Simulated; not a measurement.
# Relaxation of NiF2, rutile type

Wanted: the geometry at rest of NiF2, rutile type (a known structure type filled with other elements, at an estimated volume), relaxing cell and atoms, and its electronic structure there.

Program: an electronic-structure code. Level of theory: DFT, PBE, with U_eff = 6.26 eV on Ni d, collinear spin, plane waves, PAW. These are calculated values, not measurements.

### Step 1. The system as given

Symmetry: P4_2/mnm, No. 136, tetragonal system. The conventional cell has a = 4.604 Å, b = 4.604 Å, c = 3.026 Å, α = 90.00°, β = 90.00°, γ = 90.00°. Ni (site symmetry mmm) has 6 F at 1.98 Å as nearest neighbours. F (site symmetry m2m) has 3 Ni at 1.98 Å as nearest neighbours.

As a file:

```cif
data_structure
_symmetry_space_group_name_H-M 'P 1'
_symmetry_Int_Tables_number 1
_cell_length_a 4.6037
_cell_length_b 4.6037
_cell_length_c 3.0262
_cell_angle_alpha 90.000
_cell_angle_beta 90.000
_cell_angle_gamma 90.000
_cell_volume 64.14
loop_
_atom_site_label
_atom_site_type_symbol
_atom_site_fract_x
_atom_site_fract_y
_atom_site_fract_z
_atom_site_occupancy
Ni1 Ni 0.00000 0.00000 0.00000 1
Ni2 Ni 0.50000 0.50000 0.50000 1
F1 F 0.30400 0.30400 0.00000 1
F2 F 0.69600 0.69600 0.00000 1
F3 F 0.80400 0.19600 0.50000 1
F4 F 0.19600 0.80400 0.50000 1
```

The first density is read from a saved solution for the starting cell.

### Step 2. Relaxing

input.yaml reads:

```yaml
crystal:
  lattice:
    - [4.60368247, 0.0, 0.0]
    - [0.0, 4.60368247, 0.0]
    - [0.0, 0.0, 3.02623839]
  atoms:
    - { symbol: Ni, position: [0.0, 0.0, 0.0], spin: 2.0 }
    - { symbol: Ni, position: [0.5, 0.5, 0.5], spin: -2.0 }
    - { symbol: F, position: [0.304, 0.304, 0.0] }
    - { symbol: F, position: [0.696, 0.696, 0.0] }
    - { symbol: F, position: [0.804, 0.196, 0.5] }
    - { symbol: F, position: [0.196, 0.804, 0.5] }
kpoints:
  mp_grid: { grid: [5, 5, 8], shift: [0, 0, 0] }
magnetization:
  spin_polarized: true
scf:
  occupations: { method: fermi_dirac, width: 0.0351 }
  lower_state_search: "off"
hamiltonian:
  pseudopotentials: { kind: paw }
  xc: pbe
  hubbard:
    projectors: all-electron-ortho-atomic
    sites: [{ species: Ni, l: d, u_eff: 6.26 }]
basis:
  ecutwfc: 420
  fft_grid_basis: typed
relax:
  max_steps: 40
  cell: { p_target: 0.0 }
output:
  forces: true
  stress: true
  eigenvalues: true
  bader: true
  populations: true
  elf: true
  write_potential: true
  volumetric_format: npy
  dos:
    e_range: [-12, 8]
    de: 0.05
    projected: { site_lists: { F: [F], Ni: [Ni] } }
  write_density: true
checkpoint:
  read: saved_state
```

Started as:

```bash
$ dft run input.yaml --threads 2 --pin off --max-ram 4096MiB --backend cpu --events-out ev --progress --plain --runs-dir out
```

Log, cut to the lines that bear on the results:

```text
Warning: checkpoint.read: basis.xc_grid differs: saved 1, current 2 (points along each axis for each point of the dense box; where the key is left out runs that use forces, runs that use the stress, dielectric runs by a finite field, finite-displacement phonons, runs of [...]
Warning: RAYON_NUM_THREADS=2 ignored (pool sized by the plan → 2); use --threads N
Ni: projections on atomic orbitals take those of the free atom [Ne] 3s2 3p6 3d8 4s2, of charge +0.00 (hamiltonian.pseudopotentials.projection_atoms); the dataset's partial waves leave at most 1.6e-6 of an orbital's norm unspanned inside its sphere
F: projections on atomic orbitals take those of the free atom [He] 2s2 2p5, of charge +0.00 (hamiltonian.pseudopotentials.projection_atoms); the dataset's partial waves leave at most 1.6e-8 of an orbital's norm unspanned inside its sphere
[...]
Pseudopotentials: kind: paw
Pseudopotential: Ni, paw, valence charge 18, recommended cutoff 420 eV (normal), Ni.paw
Pseudopotential: F, paw, valence charge 7, recommended cutoff 420 eV (normal), F.paw
Functional definition: PBE
[...]
Crystal: 6 atoms, lattice volume = 64.138 Å³
Basis set: ecut = 420 eV, 1227 PW (Γ), exchange–correlation on 64×64×48 points (8 copies of the dense FFT grid, shifted against one another)
Bands: 41, of which v1, the nominal top of the filled ones, is band 32 counted from 1 (31 counted from 0)
Symmetry: 8 space group operations
Space group: Cmmm (ITA 65), of the structure as read, at distance tolerance 4.0e-5 Å
Magnetic group: BNS 136.498 (UNI 1158), of the structure as read, at distance tolerance 4.0e-5 Å
k-points: 45 of 200
[...]
Starting moments: Σ|m| = 4 μB on 2 of 6 sites; this step starts from the density that it was given
[...]
SCF iter   1: F=—  HF=-14908.697452 eV  |F-HF|=—  |Δ(HF+E_count)|=         —  Δρ=3.16e-2 (↑3.16e-2 ↓3.15e-2)  dr2=7.57e-2  dr2_m=2.86e-1  M=0.000 μB ∫|m|=3.871 μB  β_m=1.00  ethr=1.18e-4  ⟨swp⟩=1.8  Hψ=17334  notcnv=0
[...]
spin=Collinear: Resta preconditioning applied to the charge; magnetization (m = ρ↑ − ρ↓) channel mixes plain (no charge-response kernel on spin).
[...]
spin-set hold released at iteration 7 (site moments contracting): the magnetisation degrees of freedom join the quasi-Newton model from the next iteration; the mixer history was flushed
[...]
relax step   1: F+E_penalty+E_count = -14910.33846967 eV  Δ(F+E_penalty+E_count) = +0.000e0 eV  max|allowed force component| = 1.637e-1 eV/Å  Δτ_max = 0.0000 Å  P = +13.595 GPa  Ω = 64.138 Å³  (10 SCF iters, dr2 threshold 1.00e-7 eV, accepted)
[...]
relax step   2: F+E_penalty+E_count = -14910.50051173 eV  Δ(F+E_penalty+E_count) = -1.620e-1 eV  max|allowed force component| = 8.207e-2 eV/Å  Δτ_max = 0.0014 Å  P = +6.505 GPa  Ω = 66.972 Å³  energy of the carried Pulay correction = -1.386e-2 eV  (7 SCF iters, dr2 threshold 6.00e-7 eV, accepted)
[...]
spin=Collinear: Resta preconditioning applied to the charge; magnetization (m = ρ↑ − ρ↓) channel mixes plain (no charge-response kernel on spin).
[...]
SCF iter   4: F=—  HF=-14910.548565 eV  |F-HF|=—  |Δ(HF+E_count)|=   8.54e-4  Δρ=4.13e-4 (↑4.13e-4 ↓4.13e-4)  dr2=2.52e-4  dr2_m=1.40e-5  M=0.000 μB ∫|m|=3.882 μB  β_m=0.80  ethr=5.71e-6  ⟨swp⟩=2.0  Hψ=6004  notcnv=0
```

### Step 3. The output, continued

The log, continued:

```text
SCF iter   5: F=—  HF=-14910.548663 eV  |F-HF|=—  |Δ(HF+E_count)|=   9.71e-5  Δρ=6.46e-5 (↑6.46e-5 ↓6.44e-5)  dr2=9.56e-6  dr2_m=1.56e-7  M=0.000 μB ∫|m|=3.882 μB  β_m=0.90  ethr=3.94e-7  ⟨swp⟩=2.0  Hψ=6510  notcnv=0  defer=2
SCF iter   6: F=—  HF=-14910.548671 eV  |F-HF|=—  |Δ(HF+E_count)|=   8.18e-6  Δρ=4.08e-5 (↑4.07e-5 ↓4.08e-5)  dr2=2.44e-6  dr2_m=6.31e-8  M=0.000 μB ∫|m|=3.882 μB  β_m=0.89  ethr=1.49e-8  ⟨swp⟩=2.0  Hψ=6109  notcnv=0  defer=2
SCF iter   7: F=-14910.548671 eV  HF=-14910.548671 eV  |F-HF|=6.56e-8  |Δ(HF+E_count)|=   7.42e-7  Δρ=1.96e-5 (↑1.95e-5 ↓1.96e-5)  dr2=5.72e-7  dr2_m=1.58e-8  M=0.000 μB ∫|m|=3.882 μB  ethr=9.37e-10  ⟨swp⟩=9.2  Hψ=27829  notcnv=0
SCF 3 converged in 7 iterations: F = -14910.548671 eV  dr2 = 5.72e-7
relax step   3: F+E_penalty+E_count = -14910.54867137 eV  Δ(F+E_penalty+E_count) = -4.816e-2 eV  max|allowed force component| = 1.440e-2 eV/Å  Δτ_max = 0.0006 Å  P = +0.585 GPa  Ω = 69.784 Å³  energy of the carried Pulay correction = -2.703e-2 eV  (7 SCF iters, dr2 threshold 6.00e-7 eV, accepted)
[... 11 lines left out ...]
relax step   4: F+E_penalty+E_count = -14910.54802008 eV  Δ(F+E_penalty+E_count) = +6.513e-4 eV  max|allowed force component| = 3.885e-3 eV/Å  Δτ_max = 0.0001 Å  P = -0.018 GPa  Ω = 70.079 Å³  energy of the carried Pulay correction = -2.838e-2 eV  (5 SCF iters, dr2 threshold 6.00e-7 eV, accepted)
[... 14 lines left out ...]
relax step   5: F+E_penalty+E_count = -14910.59728388 eV  Δ(F+E_penalty+E_count) = -4.926e-2 eV  max|allowed force component| = 3.367e-3 eV/Å  Δτ_max = 0.0000 Å  P = +1.229 GPa  Ω = 70.079 Å³  stress off target by 1.26e0 GPa  SCF on the basis re-selected at this cell (its energy is not comparable with the rows above)  (9 SCF iters)
[... 13 lines left out ...]
relax step   6: F+E_penalty+E_count = -14910.59694698 eV  Δ(F+E_penalty+E_count) = +3.369e-4 eV  max|allowed force component| = 1.652e-3 eV/Å  Δτ_max = 0.0012 Å  P = +0.158 GPa  Ω = 70.768 Å³  energy of the carried Pulay correction = -3.268e-3 eV  (6 SCF iters, dr2 threshold 6.00e-7 eV, accepted)
[... 10 lines left out ...]
relax step   7: F+E_penalty+E_count = -14910.59651330 eV  Δ(F+E_penalty+E_count) = +4.337e-4 eV  max|allowed force component| = 6.249e-4 eV/Å  Δτ_max = 0.0001 Å  P = +0.005 GPa  Ω = 70.866 Å³  energy of the carried Pulay correction = -3.752e-3 eV  (5 SCF iters, dr2 threshold 7.86e-8 eV, accepted)
iter 1 solved again at ethr=2.24e-7 eV; its pass at ethr=3.10e-3 eV (dr2=1.43e-4 eV) is discarded
SCF iter   1: F=—  HF=-14910.594663 eV  |F-HF|=—  |Δ(HF+E_count)|=         —  Δρ=2.70e-4 (↑2.70e-4 ↓2.70e-4)  dr2=4.26e-6  dr2_m=2.10e-5  M=0.000 μB ∫|m|=3.882 μB  β_m=0.30  ethr=2.24e-7  ⟨swp⟩=3.0  Hψ=23190  notcnv=0
preconditioner: auto → Resta (q_TF=auto, 2.682 Å⁻¹)  ε∞=4.5  [insulator: Δε(μ)=5.090 eV  Ē_g=16.417 eV  σ=0.035 eV  W_gap=1.00  n_scr=22 (ndim 8)  ℏωp=30.6 eV  f_vac=0.173  D(μ)=0.00/eV (n_scr^D=0)  ε∞_Penn≈4.5]
spin=Collinear: Resta preconditioning applied to the charge; magnetization (m = ρ↑ − ρ↓) channel mixes plain (no charge-response kernel on spin).
SCF iter   2: F=—  HF=-14910.597400 eV  |F-HF|=—  |Δ(HF+E_count)|=   2.74e-3  Δρ=1.88e-4 (↑1.88e-4 ↓1.88e-4)  dr2=1.73e-6  dr2_m=1.03e-5  M=0.000 μB ∫|m|=3.882 μB  β_m=0.60  ethr=6.65e-9  ⟨swp⟩=2.0  Hψ=5568  notcnv=0
SCF iter   3: F=—  HF=-14910.600121 eV  |F-HF|=—  |Δ(HF+E_count)|=   2.72e-3  Δρ=2.97e-5 (↑2.97e-5 ↓2.97e-5)  dr2=6.42e-7  dr2_m=1.12e-7  M=0.000 μB ∫|m|=3.882 μB  β_m=0.54  ethr=2.70e-9  ⟨swp⟩=2.0  Hψ=5850  notcnv=0
SCF iter   4: F=—  HF=-14910.600150 eV  |F-HF|=—  |Δ(HF+E_count)|=   2.97e-5  Δρ=3.45e-6 (↑3.45e-6 ↓3.44e-6)  dr2=8.51e-9  dr2_m=1.64e-9  M=0.000 μB ∫|m|=3.882 μB  β_m=0.54  ethr=1.00e-9  ⟨swp⟩=2.0  Hψ=5476  notcnv=0
SCF iter   5: F=—  HF=-14910.600151 eV  |F-HF|=—  |Δ(HF+E_count)|=   4.05e-8  Δρ=1.68e-6 (↑1.67e-6 ↓1.68e-6)  dr2=2.56e-9  dr2_m=5.99e-10  M=0.000 μB ∫|m|=3.882 μB  β_m=0.73  ethr=1.33e-11  ⟨swp⟩=2.0  Hψ=6520  notcnv=0
SCF iter   6: F=—  HF=-14910.600151 eV  |F-HF|=—  |Δ(HF+E_count)|=   1.13e-8  Δρ=6.67e-7 (↑6.67e-7 ↓6.65e-7)  dr2=6.82e-10  dr2_m=4.94e-11  M=0.000 μB ∫|m|=3.882 μB  β_m=0.86  ethr=4.01e-12  ⟨swp⟩=2.0  Hψ=5842  notcnv=0
SCF iter   7: F=—  HF=-14910.600151 eV  |F-HF|=—  |Δ(HF+E_count)|=  1.66e-10  Δρ=2.65e-7 (↑2.65e-7 ↓2.64e-7)  dr2=3.27e-11  dr2_m=2.00e-11  M=0.000 μB ∫|m|=3.882 μB  β_m=0.93  ethr=1.00e-12  ⟨swp⟩=4.0  Hψ=16750  notcnv=0
SCF iter   8: F=-14910.600151 eV  HF=-14910.600151 eV  |F-HF|=1.46e-11  |Δ(HF+E_count)|=  1.40e-10  Δρ=1.09e-7 (↑1.09e-7 ↓1.08e-7)  dr2=4.67e-12  dr2_m=3.59e-12  M=0.000 μB ∫|m|=3.882 μB  ethr=1.00e-12  ⟨swp⟩=5.0  Hψ=15295  notcnv=0
the search or the solves at the SCF's close seem to have found levels that the self-consistency loop had missed (the run counts 2). By its estimate they hold under 1e-12 electrons; where the run keeps them, the occupations were computed again with them
SCF 8 converged in 8 iterations: F = -14910.600151 eV  dr2 = 4.67e-12
relax step   8: F+E_penalty+E_count = -14910.60015052 eV  Δ(F+E_penalty+E_count) = -3.637e-3 eV  max|allowed force component| = 6.660e-4 eV/Å  Δτ_max = 0.0000 Å  P = +0.034 GPa  Ω = 70.866 Å³  stress off target by 3.95e-2 GPa  SCF on the basis re-selected at this cell (its energy is not comparable with the rows above)  (8 SCF iters)
basis re-selected at this cell: Δ(F+E_penalty+E_count) = -3.637e-3 eV, ΔP = +0.029 GPa vs the last step (what re-selecting the basis moved, of the pressure what is left beyond the Pulay correction that the steps carried, after the strain that the cell walked since its last selection, with what the two solves' SCF thresholds leave and, on support functions, any second-order correction that the steps lacked; it is no measure of the basis error at this ecutwfc). This SCF's stress stands 3.95e-2 GPa from its target on what of the cell is left free (relax.cell.stress_tol is 5.00e-2 GPa) and its largest allowed force component is 6.66e-4 eV/Å (relax.f_tol is 1.00e-2 eV/Å): within both
SCF converged after 8 iterations
Magnetization: 0.0000 μB (32.0000 up, 32.0000 down)
Absolute magnetization: 3.8816 μB (∫|ρ↑−ρ↓|, with the PAW one-centre terms)
Spin contamination: 1.9888 ħ² per cell (⟨S²⟩ above its minimum at these occupations)
Per-site moments (μB) at R_I (Å): [(1.7640609469527895, 0.8433766568415646), (-1.764061159696929, 0.8433769690954168), (-0.02437231881445205, 0.8433766568415646), (-0.02437231881445225, 0.8433766568415648), (0.024372367972251504, 0.8433769690954168), (0.024372367972251573, 0.8433769690954168)]
Free energy (F): -14910.600151 eV
Harris-Foulkes:  -14910.600151 eV  (|F-HF|=1.46e-11)
Internal energy: -14910.600151 eV  (E = F + TS)
E sigma→0 (E₀):  -14910.600151 eV
Fermi energy:    6.709861 eV
--- Per-component energies (eV) ---
  E_band       = -1152.982080
  E_kinetic    = 1367.488225
  E_local      = -11503.766017  (includes V_loc(G=0)·N_el)
  E_nonlocal   = 1579.981120
  E_hartree    = 4693.239331
  E_xc         = -479.726931
  E_vxc        = -615.502295  (∫ρ·V_xc dr)
  E_hubbard    = 1.084419  (on-site DFT+U / exact-exchange correction)
  E_vhub       = -48.971494  (the Hubbard potential's part of the band-sum identity)
  E_paw        = -4065.994993  (= ΣΔE_a)
  E_vpaw       = -1318.700183  (= ΣTr[D̂ρ^β])
  E_aug_tail   = 0.009990  (compensation charges beyond the density's cutoff)
  E_ewald      = -6502.915294
  E_smearing   = -0.000000  (= −TS)
  E_closure    = 0.000000  (closes the sum)
  Σ components = -14910.600151   (vs F -14910.600151, Δ=0.00e0)
--- Forces (eV/Å), atoms counted from 1 ---
  atom   1  Ni    -0.00000000    -0.00000000     0.00000000
  atom   2  Ni     0.00000000     0.00000000     0.00000000
  atom   3  F      0.00066596     0.00066596     0.00000000
  atom   4  F     -0.00066596    -0.00066596     0.00000000
  atom   5  F      0.00065787    -0.00065787     0.00000000
  atom   6  F     -0.00065787     0.00065787     0.00000000
  max |Σ_I F_I| component: 4.34e-19 eV/Å
--- Stress (GPa, compression-positive) ---
        0.039466       0.000008       0.000000
        0.000008       0.039466       0.000000
        0.000000       0.000000       0.022429
  P = ⅓ Tr σ = 0.0338 GPa (0.338 kbar)
--- Band table (eV; the first three rows and the last of 90) ---
  k-point 0 ↑: bands = ["-98.6514", "-96.3269", "-59.0897", "-58.9994", "-58.9528", "-56.7732", "-56.7326", "-56.7247", "-16.9663", "-16.2797", "-16.2736", "-16.2334", "-1.5280", "-1.4220", "-1.2225", "-0.3058", "0.5856", "0.8413", "1.3642", "1.5540", "1.5648", "1.7302", "1.7454", "1.8232", "2.2991", "2.7902", "3.2558", "3.2684", "3.4592", "3.5442", "3.6418", "4.1392", "9.2293", "9.6954", "9.8388", "14.9744", "15.0677", "15.5560", "18.3025", "19.0887", "20.1149"]
  k-point 1 ↑: bands = ["-98.6513", "-96.3268", "-59.0907", "-58.9993", "-58.9527", "-56.7744", "-56.7325", "-56.7245", "-16.9170", "-16.2879", "-16.2744", "-16.2222", "-1.4842", "-1.3700", "-1.0782", "-0.2183", "0.4325", "0.7250", "1.3753", "1.4283", "1.4796", "1.6607", "1.7591", "2.0176", "2.2392", "2.5533", "3.2756", "3.3513", "3.4328", "3.4896", "3.5661", "3.9364", "9.5797", "9.7577", "9.8345", "15.3952", "15.4951", "15.6430", "18.3759", "19.1310", "19.6506"]
  k-point 2 ↑: bands = ["-98.6512", "-96.3267", "-59.0933", "-58.9992", "-58.9523", "-56.7774", "-56.7323", "-56.7242", "-16.7847", "-16.3071", "-16.2881", "-16.1952", "-1.4281", "-1.2074", "-0.6381", "0.0197", "0.1539", "0.4312", "1.1009", "1.1327", "1.3885", "1.8028", "1.8997", "1.9687", "2.1157", "2.2204", "3.3102", "3.3230", "3.3411", "3.3968", "3.4702", "3.5661", "9.6089", "9.6296", "11.0007", "15.7506", "16.4524", "16.5452", "18.5465", "18.6122", "18.8717"]
  k-point 44 ↓: bands = ["-98.6511", "-96.3265", "-59.0969", "-58.9990", "-58.9519", "-56.7816", "-56.7321", "-56.7237", "-16.4182", "-16.3981", "-16.3641", "-16.2050", "-1.1976", "-0.7586", "-0.5621", "-0.3231", "-0.0718", "-0.0498", "0.6798", "1.0512", "1.5074", "1.5720", "1.6778", "1.8880", "2.3316", "2.4058", "3.1352", "3.1853", "3.3248", "3.3829", "3.5840", "3.6182", "9.5445", "9.6894", "14.4050", "14.5571", "16.0816", "16.8078", "17.3253", "17.7838", "18.1457"]
Occupation matrices written to <dir>
--- Relaxed structure (6 steps of the walk, 6 accepted, 2 SCFs on fresh bases) ---
  F+E_penalty+E_count = -14910.60015052 eV   max|allowed force component| = 6.660e-4 eV/Å   (the final SCF, on the basis selected at the relaxed cell)
  cell:  # Å, volume = 70.8661 Å³
    - [4.758172166883684, -1.1803826988558145e-7, 0.0]
    - [-1.1803826988558145e-7, 4.758172166883684, 0.0]
    - [0.0, 0.0, 3.1301001108635176]
  atoms:
    - { symbol: Ni, position: [-2.4532040825274546e-22, -8.095573472335916e-21, 0.0] }
    - { symbol: Ni, position: [0.5, 0.5, 0.5] }
    - { symbol: F, position: [0.30383827668840874, 0.30383827668840874, 0.0] }
    - { symbol: F, position: [0.6961617233115912, 0.6961617233115912, 0.0] }
    - { symbol: F, position: [0.8038383741073112, 0.19616162589268904, 0.5] }
    - { symbol: F, position: [0.19616162589268904, 0.8038383741073112, 0.5] }
--- Löwdin populations: 6 sites ---
  site symbol       q [e]    m [muB]
     0     Ni     16.5923     1.8015
     1     Ni     16.5923    -1.8015
     2      F      7.6531    -0.0313
     3      F      7.6531    -0.0313
     4      F      7.6531     0.0313
     5      F      7.6531     0.0313
  spilling = 0.003173 (of n_electrons = 64.000000)
--- Bader charges: 6 sites ---
  site symbol  charge [e]  shift [e]    m [muB]
     0     Ni      1.4784     0.0045     1.8172
     1     Ni      1.4784     0.0045    -1.8172
     2      F     -0.7392     0.0023    -0.0277
     3      F     -0.7392     0.0023    -0.0277
     4      F     -0.7392     0.0023     0.0277
     5      F     -0.7392     0.0023     0.0277
  estimated error of the sums over rays = 2.1e-4 e
```

It took 98 s on 2 threads of Arm Neoverse V1, shared host; peak memory 0.57 GiB.

The steps of the relaxation:

| step | energy from step 1 (eV/cell) | largest force component (eV/Å) | pressure (GPa) | volume (Å³) |
| --- | --- | --- | --- | --- |
| 1 | 0.0000 | 0.1637 | 13.60 | 64.14 |
| 2 | -0.1620 | 0.0821 | 6.51 | 66.97 |
| 3 | -0.2102 | 0.0144 | 0.58 | 69.78 |
| 4 | -0.2095 | 0.0039 | -0.02 | 70.08 |
| 5 | -0.2588 | 0.0034 | 1.23 | 70.08 |
| 6 | -0.2585 | 0.0017 | 0.16 | 70.77 |
| 7 | -0.2580 | 0.0006 | 0.01 | 70.87 |
| 8 | -0.2617 | 0.0007 | 0.03 | 70.87 |

Step 1 is the start. Steps 5, 8 repeat the geometry before on a plane-wave basis chosen anew for that cell, so the energy can jump there without any move; the table keeps such jumps.

| input's cell | before | after | change |
| --- | --- | --- | --- |
| a (Å) | 4.604 | 4.758 | +3.4 % |
| b (Å) | 4.604 | 4.758 | +3.4 % |
| c (Å) | 3.026 | 3.130 | +3.4 % |
| volume (Å³/atom) | 10.69 | 11.81 | +10.5 % |

### Step 4. States by energy

Counts of states in windows (eV from the Fermi level; tetrahedra), total and projected:

| from | to | total | up | down | F p | Ni d |
| --- | --- | --- | --- | --- | --- | --- |
| -7.0 | -6.5 | 2.85 | 1.43 | 1.43 | 1.29 | 1.46 |
| -6.5 | -6.0 | 3.26 | 1.63 | 1.63 | 1.07 | 2.10 |
| -6.0 | -5.5 | 3.23 | 1.61 | 1.61 | 1.39 | 1.75 |
| -5.5 | -5.0 | 4.66 | 2.33 | 2.33 | 2.08 | 2.45 |
| -5.0 | -4.5 | 4.42 | 2.21 | 2.21 | 3.24 | 1.10 |
| -4.5 | -4.0 | 3.37 | 1.69 | 1.69 | 2.05 | 1.27 |
| -4.0 | -3.5 | 4.09 | 2.05 | 2.05 | 3.28 | 0.77 |
| -3.5 | -3.0 | 6.38 | 3.19 | 3.19 | 5.07 | 1.25 |
| -3.0 | -2.5 | 1.78 | 0.89 | 0.89 | 1.35 | 0.42 |
| -2.5 | -2.0 | 0.00 | 0.00 | 0.00 | 0.00 | 0.00 |
| -2.0 | -1.5 | 0.00 | 0.00 | 0.00 | 0.00 | 0.00 |
| -1.5 | -1.0 | 0.00 | 0.00 | 0.00 | 0.00 | 0.00 |
| -1.0 | -0.5 | 0.00 | 0.00 | 0.00 | 0.00 | 0.00 |
| -0.5 | 0.0 | 0.00 | 0.00 | 0.00 | 0.00 | 0.00 |
| 0.0 | 0.5 | 0.00 | 0.00 | 0.00 | 0.00 | 0.00 |
| 0.5 | 1.0 | 0.00 | 0.00 | 0.00 | 0.00 | 0.00 |
| 1.0 | 1.5 | 0.00 | 0.00 | 0.00 | 0.00 | 0.00 |
| 1.5 | 2.0 | 0.00 | 0.00 | 0.00 | 0.00 | 0.00 |
| 2.0 | 2.5 | 0.00 | 0.00 | 0.00 | 0.00 | 0.00 |
| 2.5 | 3.0 | 2.24 | 1.12 | 1.12 | 0.15 | 1.97 |
| 3.0 | 3.5 | 1.82 | 0.91 | 0.91 | 0.18 | 1.56 |
| 3.5 | 4.0 | 0.11 | 0.06 | 0.06 | 0.01 | 0.02 |
| 4.0 | 4.5 | 0.17 | 0.09 | 0.09 | 0.02 | 0.01 |
| 4.5 | 5.0 | 0.27 | 0.13 | 0.13 | 0.03 | 0.01 |

On the mesh the valence top lies at -2.57 eV and the conduction bottom at 2.52 eV on this scale.

### Step 5. Populations, charges, moments

By element, from the tables in the log (a charge is positive for electrons lost): Löwdin charges also hold the electrons that the projection spills.

| element | atoms | Bader charge (e) | Bader volume (Å³) | Löwdin charge (e) | Bader moment, size (μB) |
| --- | --- | --- | --- | --- | --- |
| Ni | 2 | +1.48 | 9.4 | +1.41 | 1.82 |
| F | 4 | -0.74 | 13.0 | -0.65 | 0.03 |

The Löwdin projection spills 0.3 % of the electrons and depends on the orbitals chosen; where it disagrees with Bader's partition, neither is an observable.

Occupation eigenvalues of the Hubbard shells:

| atom | shell | spin | eigenvalues |
| --- | --- | --- | --- |
| Ni1 | d | up | 1.00 1.00 1.00 1.00 1.00 |
| Ni1 | d | down | 0.09 0.09 1.00 1.00 1.00 |
| Ni2 | d | up | 0.09 0.09 1.00 1.00 1.00 |
| Ni2 | d | down | 1.00 1.00 1.00 1.00 1.00 |

The main site moments: Ni1 up, Ni2 down.

(Continued in part 2 of 2.)
